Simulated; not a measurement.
# Lattice and modes of GaAs(1−x)P(x) (zinc blende start)

Aim: how do volume, mixing energy and zone-centre response change with x in GaAs(1−x)P(x) (zinc blende start)?

Main program and level: unnamed code; DFT LDA, scalar-relativistic, plane waves, PAW; PAW set soft_1.

## (1) Starting point

The structure is cubic, space group F-43m (No. 216). The conventional cell has a = 5.650 Å, b = 5.650 Å, c = 5.650 Å, α = 90.00°, β = 90.00°, γ = 90.00°. Nearest to Ga lie 4 As at 2.45 Å. As has 4 Ga at 2.45 Å nearest. Farther neighbours are not listed.

## (2) First relaxation: x = 0

The cell for x = 0 and its atoms are relaxed from a typed start.

Input file input.yaml:

```yaml
crystal:
  lattice:
    - [5.65, 0.0, 0.0]
    - [0.0, 5.65, 0.0]
    - [0.0, 0.0, 5.65]
  atoms:
    - { symbol: Ga, position: [0.0, 0.0, 0.0] }
    - { symbol: Ga, position: [0.5, 0.5, 0.0] }
    - { symbol: Ga, position: [0.5, 0.0, 0.5] }
    - { symbol: Ga, position: [0.0, 0.5, 0.5] }
    - { symbol: As, position: [0.25, 0.25, 0.25] }
    - { symbol: As, position: [0.75, 0.75, 0.25] }
    - { symbol: As, position: [0.75, 0.25, 0.75] }
    - { symbol: As, position: [0.25, 0.75, 0.75] }
kpoints:
  mp_grid: { grid: [6, 6, 6] }
hamiltonian:
  xc: lda
  pseudopotentials: { kind: paw, paw: { folder: soft_1 }, xc_functional: pbe }
scf:
  occupations: { method: gaussian, width: 0.02 }
output:
  forces: true
  stress: true
  eigenvalues: true
relax:
  adjacent_minimum: "off"
  f_tol: 0.004
  max_steps: 80
  cell: { stress_tol: 0.04 }
```

Run with:

```bash
dft run input.yaml --threads 4 --pin off --max-ram 16384MiB --backend cpu --events-out ev --progress --plain --runs-dir out
```

Numbers of over 12 decimals in the logs are rounded to 6 here.

Log:

```text
Engine: dft, aarch64-unknown-linux-gnu
Pseudopotentials: kind: paw
Pseudopotential: Ga, paw, valence charge 13, recommended cutoff 420 eV (normal), soft_1/Ga.paw
Pseudopotential: As, paw, valence charge 15, recommended cutoff 420 eV (normal), soft_1/As.paw
Functional definition: SPW92
  exchange = slater_x
  correlation = pw_c
Crystal: 8 atoms, lattice volume = 180.362 Å³
[...]
- [5.602806, 0, 0]
    - [0, 5.602806, 0]
    - [0, 0, 5.602806]
  atoms:
    - { symbol: Ga, position: [0, 0, 0] }
    - { symbol: Ga, position: [0.5, 0.5, 0] }
    - { symbol: Ga, position: [0.5, 0, 0.5] }
    - { symbol: Ga, position: [0, 0.5, 0.5] }
    - { symbol: As, position: [0.25, 0.25, 0.25] }
    - { symbol: As, position: [0.750000, 0.750000, 0.25] }
    - { symbol: As, position: [0.750000, 0.25, 0.750000] }
    - { symbol: As, position: [0.25, 0.750000, 0.750000] }
[key lines of the parts left out:]
SCF converged after 6 iterations
Free energy (F): -33925.227502 eV
Fermi energy:    8.222330 eV
P = ⅓ Tr σ = 0.0095 GPa (0.095 kbar)
```

It took 32 s on 4 threads of Arm Neoverse V1, shared host; peak memory 0.66 GiB; 2.1 min of CPU time.

Step by step:

| step | energy less that of the first step (eV) | largest force component (eV/Å) | pressure (GPa) | volume (Å³) |
| --- | --- | --- | --- | --- |
| 1 | 0.0000 | 0.0000 | -1.76 | 180.36 |
| 2 | -0.0253 | 0.0000 | -0.22 | 176.44 |
| 3 | -0.0257 | 0.0000 | 0.01 | 175.88 |
| 4* | -0.0251 | 0.0000 | 0.01 | 175.88 |

Relaxation steps marked * repeat the geometry before them on a plane-wave basis chosen anew for their cell, so energy and pressure can jump there.

The run keeps the 96 symmetry operations that it works with, so distortions that break them were not tested.

| conventional cell, symmetrised | before | after | change |
| --- | --- | --- | --- |
| a (Å) | 5.650 | 5.603 | -0.8 % |
| b (Å) | 5.650 | 5.603 | -0.8 % |
| c (Å) | 5.650 | 5.603 | -0.8 % |
| volume (Å³/atom) | 22.55 | 21.99 | -2.5 % |

The relaxed structure:

```cif
data_structure
_symmetry_space_group_name_H-M 'P 1'
_symmetry_Int_Tables_number 1
_cell_length_a 5.6028
_cell_length_b 5.6028
_cell_length_c 5.6028
_cell_angle_alpha 90.000
_cell_angle_beta 90.000
_cell_angle_gamma 90.000
_cell_volume 175.88
loop_
_atom_site_label
_atom_site_type_symbol
_atom_site_fract_x
_atom_site_fract_y
_atom_site_fract_z
_atom_site_occupancy
Ga1 Ga 0.00000 0.00000 0.00000 1
Ga2 Ga 0.50000 0.50000 0.00000 1
Ga3 Ga 0.50000 0.00000 0.50000 1
Ga4 Ga 0.00000 0.50000 0.50000 1
As5 As 0.25000 0.25000 0.25000 1
As6 As 0.75000 0.75000 0.25000 1
As7 As 0.75000 0.25000 0.75000 1
As8 As 0.25000 0.75000 0.75000 1
```

Numbers from this step:

```
pressure          : 0.009538 GPa
gap on the k-mesh : 0.4921 eV
volume per atom   : 21.99 Å³
```

The relaxation ends at 21.99 Å³/atom.

The cell shrank by 2.5 % in volume.

## (3) Relaxation of a member: x = 0

The relaxation for x = 0 is finished with tight tolerances.

input.yaml, the sections that differ from step 2:

```yaml
crystal:
  lattice:
    - [5.6028064624, 0.0, 0.0]
    - [0.0, 5.6028064624, 0.0]
    - [0.0, 0.0, 5.6028064624]
  atoms:
    - { symbol: Ga, position: [0.0, 0.0, 0.0] }
    - { symbol: Ga, position: [0.5, 0.5, 0.0] }
    - { symbol: Ga, position: [0.5, 0.0, 0.5] }
    - { symbol: Ga, position: [0.0, 0.5, 0.5] }
    - { symbol: As, position: [0.25, 0.25, 0.25] }
    - { symbol: As, position: [0.75, 0.75, 0.25] }
    - { symbol: As, position: [0.75, 0.25, 0.75] }
    - { symbol: As, position: [0.25, 0.75, 0.75] }
scf:
  occupations: { method: fixed }
relax:
  adjacent_minimum: "off"
  f_tol: 0.001
  max_steps: 60
  cell: { stress_tol: 0.01 }
# kpoints, hamiltonian, output: as in step 2
```

Log:

```text
[...]
Crystal: 8 atoms, lattice volume = 175.880 Å³
Basis set: ecut = 420 eV, 3407 PW (Γ)
Bands: 68, of which v1, the nominal top of the filled ones, is band 56 counted from 1 (55 counted from 0)
Symmetry: 96 space group operations
[...]
k-points: 20 of 216 (time reversal used)
[...]
- [5.6028064624, 0.0, 0.0]
    - [0.0, 5.6028064624, 0.0]
    - [0.0, 0.0, 5.6028064624]
  atoms:
    - { symbol: Ga, position: [0.0, 0.0, 0.0] }
    - { symbol: Ga, position: [0.5, 0.5, 0.0] }
    - { symbol: Ga, position: [0.5, 0.0, 0.5] }
    - { symbol: Ga, position: [0.0, 0.5, 0.5] }
    - { symbol: As, position: [0.25, 0.25, 0.25] }
    - { symbol: As, position: [0.75, 0.75, 0.25] }
    - { symbol: As, position: [0.75, 0.25, 0.75] }
    - { symbol: As, position: [0.25, 0.75, 0.75] }
[key lines of the parts left out:]
SCF converged after 8 iterations
Free energy (F): -33925.227502 eV
Fermi energy:    7.975818 eV
P = ⅓ Tr σ = 0.0095 GPa (0.095 kbar)
```

The job ended after 19 s (4 threads; peak memory 0.64 GiB; 74 s of CPU time).

Little changed from the start: no atom moved by 0.005 Å and no cell edge by 0.1 %.

The forces vanish by symmetry.

## (4) Zone-centre modes of the member: x = 0

The zone-centre modes follow for x = 0, with the response to a field. This cell is a multiple of the primitive cell of the parent lattice, whose zone-edge modes fold onto its centre.

Edit input.yaml of step 3 so:

```diff
@@ -22,9 +22,6 @@
 output:
-  forces: true
-  stress: true
   eigenvalues: true
-relax:
-  adjacent_minimum: "off"
-  f_tol: 0.001
-  max_steps: 60
-  cell: { stress_tol: 0.01 }
+phonons:
+  method: dfpt
+  dielectric: true
+  rigid_motions: translations
```

Log:

```text
[...]
Crystal: 8 atoms, lattice volume = 175.880 Å³
Basis set: ecut = 420 eV, 3407 PW (Γ), exchange–correlation on 80×80×80 points (8 copies of the dense FFT grid, shifted against one another)
Bands: 68, of which v1, the nominal top of the filled ones, is band 56 counted from 1 (55 counted from 0)
Symmetry: 96 space group operations
k-points: 68 of 216 (irreducible under 2 space group operations, time reversal used)
[...]
SCF iter   1: F=—  HF=-33925.843860 eV  |F-HF|=—  |Δ(HF+E_count)|=         —  Δρ=4.25e-2  dr2=2.01e0  ethr=3.10e-3  ⟨swp⟩=4.9  Hψ=14770  notcnv=0  defer=601
[...]
SCF iter  11: F=-33925.227505 eV  HF=-33925.227505 eV  |F-HF|=1.46e-11  |Δ(HF+E_count)|=  5.82e-11  Δρ=6.93e-8  dr2=5.78e-12  ethr=1.00e-12  ⟨swp⟩=11.7  Hψ=27958  notcnv=0
SCF 1 converged in 11 iterations: F = -33925.227505 eV  dr2 = 5.78e-12
[...]
DFPT response loops at Γ: preconditioner auto → Resta (q_TF=auto, 2.531 Å⁻¹)  ε∞=11.0 (no band partly filled); β = 1.00, the filter's whole step (`scf.mixing.beta` (0.50) is not read by the response loops at its default; to damp them type it under 1.00, their step now; it binds the ground state too); Broyden in place of MSR1
── the response to a field inside a basis, on 10×10×10 k-points: an SCF that follows is theirs, and a resumed run solves both again ──
Bands: 57, of which v1, the nominal top of the filled ones, is band 56 counted from 1 (55 counted from 0)
k-points: 35
[...]
Eigensolver: Dense (35 Hₖ)
SCF iter   1: F=—  HF=-33924.838691 eV  |F-HF|=—  |Δ(HF+E_count)|=         —  Δρ=5.44e-4  dr2=2.01e-4  ethr=1.00e-1
[...]
SCF iter   6: F=-33924.838558 eV  HF=-33924.838558 eV  |F-HF|=1.30e-9  |Δ(HF+E_count)|=   4.12e-8  Δρ=1.58e-6  dr2=6.11e-9  ethr=1.79e-10
SCF 1 converged in 6 iterations: F = -33924.838558 eV  dr2 = 6.11e-9
[...]
WARN: field response: inside a basis, on 10×10×10 points, no mesh in reach settles it: take ε∞, Z* and everything formed from them with what they may err, as stated (eps_inf_uncertainty, zstar_uncertainty_e), and compare with field_mesh: kpoints on a denser kpoints.mp_grid
WARN: field response: ε∞ stands inside a basis, on 10×10×10 points; the force constants stand on the 6×6×6 k-mesh, whose period is 7.30 times the interband length at k = (0.0000, 0.0000, 0.0000), direct gap 0.492 eV, under 14: take them and everything formed from them as unconverged, and compare with a denser kpoints.mp_grid
SCF converged after 11 iterations
Free energy (F): -33925.227505 eV
[...]
Internal energy: -33925.227505 eV  (E = F + TS)
E sigma→0 (E₀):  -33925.227505 eV
Fermi energy:    7.975818 eV
[...]
--- Band table (eV; the first three rows and the last of 68) ---
  k-point 0: bands = [... 52 lower, 5.1958, 7.9758, 7.9758, 7.9758, 8.4680, 9.2786, 9.2786, 9.2786, ... 8 higher]
  k-point 1: bands = [... 52 lower, 5.3142, 6.6777, 7.6255, 7.6255, 9.2459, 9.7335, 9.8209, 9.8209, ... 8 higher]
  k-point 2: bands = [... 52 lower, 5.6620, 5.6620, 6.9167, 6.9167, 9.4189, 10.4379, 10.5225, 11.0616, ... 8 higher]
  k-point 67: bands = [... 52 lower, 6.7904, 6.7904, 6.7904, 6.7904, 8.9025, 8.9025, 8.9025, 8.9025, ... 8 higher]
--- Phonons (Γ-DFPT): 2 representative perturbations + reference, on 68 of 216 k-points (Σ response iterations 7) ---
  k mesh reduced under 2 symmetry operations, with k and −k counted as one. Each operation leaves every solved perturbation unchanged. A smaller set is not considered because the run solves the response to a homogeneous field
  ASR residual: 6.942e-5 → 0.000e0 eV/Å²; symmetrization residual: 2.620e-5 eV/Å²
  ASR residual per site (eV/Å²): 6.94e-5 6.94e-5 6.94e-5 6.94e-5 8.26e-6 8.26e-6 8.26e-6 8.26e-6
  Γ frequencies (cm⁻¹): 0.00 0.00 0.00 75.29 75.29 75.29 75.29 75.29 75.29 220.95 220.95 220.95 236.16 236.16 236.16 253.65 253.65 253.65 253.65 253.65 253.65 268.86 268.86 268.86
  ε∞ (high-frequency dielectric tensor):
       14.786459    -0.000000     0.000000
       -0.000000    14.786459    -0.000000
        0.000000    -0.000000    14.786459
  ε⁰ (static dielectric tensor: ions relaxed, cell fixed):
       16.669404    -0.000000     0.000000
       -0.000000    16.669404     0.000000
        0.000000     0.000000    16.669404
  ε⁰ − ε∞ (ionic part):
        1.882945     0.000000     0.000000
        0.000000     1.882945     0.000000
        0.000000     0.000000     1.882945
  softest optical mode at Γ: 75.29 cm⁻¹; the repairs (sum rule, projections) moved no ω² at Γ by more than (1.65 cm⁻¹)²
  Born effective charges Z* (e; rows j = field, columns β = displacement):
    site 0:
         2.09578    0.00000    0.00000
         0.00000    2.09578    0.00000
         0.00000   -0.00000    2.09578
    site 1:
         2.09578    0.00000    0.00000
         0.00000    2.09578    0.00000
         0.00000   -0.00000    2.09578
    site 2:
         2.09578    0.00000   -0.00000
         0.00000    2.09578    0.00000
         0.00000    0.00000    2.09578
    site 3:
         2.09578   -0.00000   -0.00000
         0.00000    2.09578    0.00000
        -0.00000   -0.00000    2.09578
    site 4:
        -2.09578    0.00000   -0.00000
         0.00000   -2.09578   -0.00000
        -0.00000   -0.00000   -2.09578
    site 5:
        -2.09578   -0.00000   -0.00000
        -0.00000   -2.09578   -0.00000
        -0.00000    0.00000   -2.09578
    site 6:
        -2.09578   -0.00000    0.00000
         0.00000   -2.09578   -0.00000
         0.00000    0.00000   -2.09578
    site 7:
        -2.09578   -0.00000    0.00000
        -0.00000   -2.09578    0.00000
         0.00000    0.00000   -2.09578
  Z* charge neutrality: 3.050e-1 e pre-enforcement
  solved inside a basis spanned on kpoints, on 10×10×10 k-points transformed towards the longest dipole, which do not settle them: ε∞ is read to err by 1.6e0, Z* by 8.6e-1 e (field_mesh: kpoints solves on kpoints); Z* is corrected for what the basis lacks
  optical modes at Γ without the LO–TO term, one row a degenerate level:
      ω (cm⁻¹)  modes    IR ((D/Å)²/amu)
         75.29      6             0.0000
        220.95      3             0.0000
        236.16      3             0.0000
        253.65      6             0.0000
        268.86      3            33.6710
  optical modes at Γ + LO–TO along q̂ = [1.0000, 0.0000, 0.0000]:
      ω (cm⁻¹)  modes    IR ((D/Å)²/amu)
         75.29      6             0.0000
        220.95      3             0.0000
[...]
optical modes at Γ + LO–TO along q̂ = [0.0000, 1.0000, 0.0000]:
      ω (cm⁻¹)  modes    IR ((D/Å)²/amu)
         75.29      6             0.0000
        220.95      3             0.0000
        236.16      3             0.0000
        253.65      6             0.0000
        268.86      2            22.4473
        285.46      1            11.2237
  optical modes at Γ + LO–TO along q̂ = [0.0000, 0.0000, 1.0000]:
      ω (cm⁻¹)  modes    IR ((D/Å)²/amu)
         75.29      6             0.0000
        220.95      3             0.0000
        236.16      3             0.0000
        253.65      6             0.0000
        268.86      2            22.4473
        285.46      1            11.2237
```

The job ended after 3.7 min (4 threads; peak memory 3.5 GiB; 14 min of CPU time).

This step gave:

| Quantity | Value |
| --- | --- |
| sum-rule residual before enforcement | 6.94e-5 eV/Å² |
| miss of the charge sum rule | 0.3050 e |
| estimated error of the dielectric tensor | 1.589 |
| estimated error of the Born charges | 0.8560 e |
| mean high-frequency dielectric constant | 14.79 |
| largest Born charge (third of the trace) | 2.096 e |
| mean static dielectric constant | 16.67 |
| top of the zone-centre spectrum with the field | 285.5 cm⁻¹ |
| highest mode at the zone centre of this cell (no LO-TO term) | 268.9 cm⁻¹ |
| lowest mode at the zone centre of this cell, translations apart | 75.29 cm⁻¹ |

Without the LO-TO term. Patterns of degenerate modes are one choice out of their space. The modes at Γ (shares of kinetic energy by element, %):

| mode | frequency (cm⁻¹) | Ga % | As % |
| --- | --- | --- | --- |
| 1 | 0.0 | 48 | 52 |
| 2 | 0.0 | 48 | 52 |
| 3 | 0.0 | 48 | 52 |
| 4 | 75.3 | 56 | 44 |
| 5 | 75.3 | 56 | 44 |
| 6 | 75.3 | 56 | 44 |
| 7 | 75.3 | 56 | 44 |
| 8 | 75.3 | 56 | 44 |
| 9 | 75.3 | 56 | 44 |
| 10 | 220.9 | 0 | 100 |
| 11 | 220.9 | 0 | 100 |
| 12 | 220.9 | 0 | 100 |
| 13 | 236.2 | 100 | 0 |
| 14 | 236.2 | 100 | 0 |
| 15 | 236.2 | 100 | 0 |
| 16 | 253.7 | 44 | 56 |
| 17 | 253.7 | 44 | 56 |
| 18 | 253.7 | 44 | 56 |
| 19 | 253.7 | 44 | 56 |
| 20 | 253.7 | 44 | 56 |
| 21 | 253.7 | 44 | 56 |
| 22 | 268.9 | 52 | 48 |
| 23 | 268.9 | 52 | 48 |
| 24 | 268.9 | 52 | 48 |

Displacements in mode 5 (75.3 cm⁻¹), the largest set to 1:
```
Ga1  0.06 -0.20  0.85
Ga2 -0.75 -0.21 -0.85
Ga3  0.75  0.20 -0.82
Ga4 -0.06  0.21  0.82
As5 -0.16  0.42  0.35
As6 -0.19 -1.00 -0.35
As7  0.19 -0.42  0.34
As8  0.16  1.00 -0.34
```

Displacements in mode 20 (253.7 cm⁻¹), the largest set to 1:
```
Ga1  0.00  0.37  1.00
Ga2 -0.25  0.12 -1.00
Ga3  0.25 -0.37 -0.37
Ga4  0.00 -0.12  0.37
As5 -0.61 -0.62 -0.27
As6  0.08  0.89  0.27
As7 -0.08  0.62  0.00
As8  0.61 -0.89  0.00
```

Levels of the cell without the LO-TO term. Infrared lines, with heights relative to the strongest:

| position (cm⁻¹) | relative intensity |
| --- | --- |
| 75 | 0.0 |
| 221 | 0.0 |
| 236 | 0.0 |
| 254 | 0.0 |
| 269 | 100 |

Without the field, and with the three translations set apart, the lowest mode of the cell is real, 75.3 cm⁻¹, and the highest lies at 268.9 cm⁻¹.

The log warns of the k mesh: “the force constants stand on the 6×6×6 k-mesh, whose period is 7.30 times the interband length at k = (0.0000, 0.0000, 0.0000), direct gap 0.492 eV, under 14: take them and everything formed from them as unconverged”. So the frequencies of this run count as unconverged too.

## (5) First relaxation: x = 1

The cell for x = 1 and its atoms are relaxed from a typed start.

System of this step: GaP. It takes space group F-43m (No. 216, cubic). The conventional cell has a = 5.450 Å, b = 5.450 Å, c = 5.450 Å, α = 90.00°, β = 90.00°, γ = 90.00°. Nearest to P lie 4 Ga at 2.36 Å. Nearest to Ga lie 4 P at 2.36 Å. Farther neighbours are not listed.

Input file input.yaml:

```yaml
crystal:
  lattice:
    - [5.45, 0.0, 0.0]
    - [0.0, 5.45, 0.0]
    - [0.0, 0.0, 5.45]
  atoms:
    - { symbol: P, position: [0.25, 0.25, 0.25] }
    - { symbol: P, position: [0.75, 0.75, 0.25] }
    - { symbol: P, position: [0.75, 0.25, 0.75] }
    - { symbol: P, position: [0.25, 0.75, 0.75] }
    - { symbol: Ga, position: [0.0, 0.0, 0.0] }
    - { symbol: Ga, position: [0.5, 0.5, 0.0] }
    - { symbol: Ga, position: [0.5, 0.0, 0.5] }
    - { symbol: Ga, position: [0.0, 0.5, 0.5] }
kpoints:
  mp_grid: { grid: [6, 6, 6] }
hamiltonian:
  xc: lda
  pseudopotentials: { kind: paw, paw: { folder: soft_1 }, xc_functional: pbe }
scf:
  occupations: { method: gaussian, width: 0.02 }
output:
  forces: true
  stress: true
  eigenvalues: true
relax:
  adjacent_minimum: "off"
  f_tol: 0.004
  max_steps: 80
  cell: { stress_tol: 0.04 }
```

Log:

```text
[...]
Crystal: 8 atoms, lattice volume = 161.879 Å³
Basis set: ecut = 420 eV, 3119 PW (Γ)
Bands: 44, of which v1, the nominal top of the filled ones, is band 36 counted from 1 (35 counted from 0)
Symmetry: 96 space group operations
[...]
k-points: 20 of 216 (time reversal used)
[...]
cell:  # Å, volume = 156.7191 Å³
    - [5.391471, 0, 0]
    - [0, 5.391471, 0]
    - [0, 0, 5.391471]
  atoms:
    - { symbol: P, position: [0.25, 0.25, 0.25] }
    - { symbol: P, position: [0.75, 0.75, 0.25] }
    - { symbol: P, position: [0.75, 0.25, 0.75] }
    - { symbol: P, position: [0.25, 0.75, 0.75] }
    - { symbol: Ga, position: [0, 0, 0] }
    - { symbol: Ga, position: [0.5, 0.5, 0] }
    - { symbol: Ga, position: [0.5, 0, 0.5] }
    - { symbol: Ga, position: [0, 0.5, 0.5] }
[key lines of the parts left out:]
SCF converged after 6 iterations
Free energy (F): -17735.090939 eV
Fermi energy:    7.937612 eV
P = ⅓ Tr σ = -0.0014 GPa (-0.014 kbar)
```

It took 22 s on 4 threads; peak memory 0.51 GiB.

The steps of the relaxation:

| step | energy less that of the first step (eV) | largest force component (eV/Å) | pressure (GPa) | volume (Å³) |
| --- | --- | --- | --- | --- |
| 1 | 0.0000 | 0.0000 | -2.72 | 161.88 |
| 2 | -0.0423 | 0.0000 | -0.75 | 158.06 |
| 3 | -0.0457 | 0.0000 | 0.05 | 156.64 |
| 4 | -0.0457 | 0.0000 | 0.00 | 156.72 |
| 5* | -0.0451 | 0.0000 | 0.00 | 156.72 |

Relaxation steps marked * repeat the geometry before them on a plane-wave basis chosen anew for their cell, so energy and pressure can jump there.

Forces are held to the 96 operations that the run works with; a distortion that breaks them can't arise in this run.

| conventional cell, symmetrised | before | after | change |
| --- | --- | --- | --- |
| a (Å) | 5.450 | 5.391 | -1.1 % |
| b (Å) | 5.450 | 5.391 | -1.1 % |
| c (Å) | 5.450 | 5.391 | -1.1 % |
| volume (Å³/atom) | 20.23 | 19.59 | -3.2 % |

The relaxation ends at 19.59 Å³/atom.

(Continued in part 2 of 2.)

[Logs are printed without paths, hosts, clocks, repeated set-up lines and the standing remarks that a program may print on its own settings, such as how far it seeks lower states.]

[Hosts, paths, dates, database ids (printed as entryN), source tags and the programs' standing remarks are cut or masked in the printed files.]
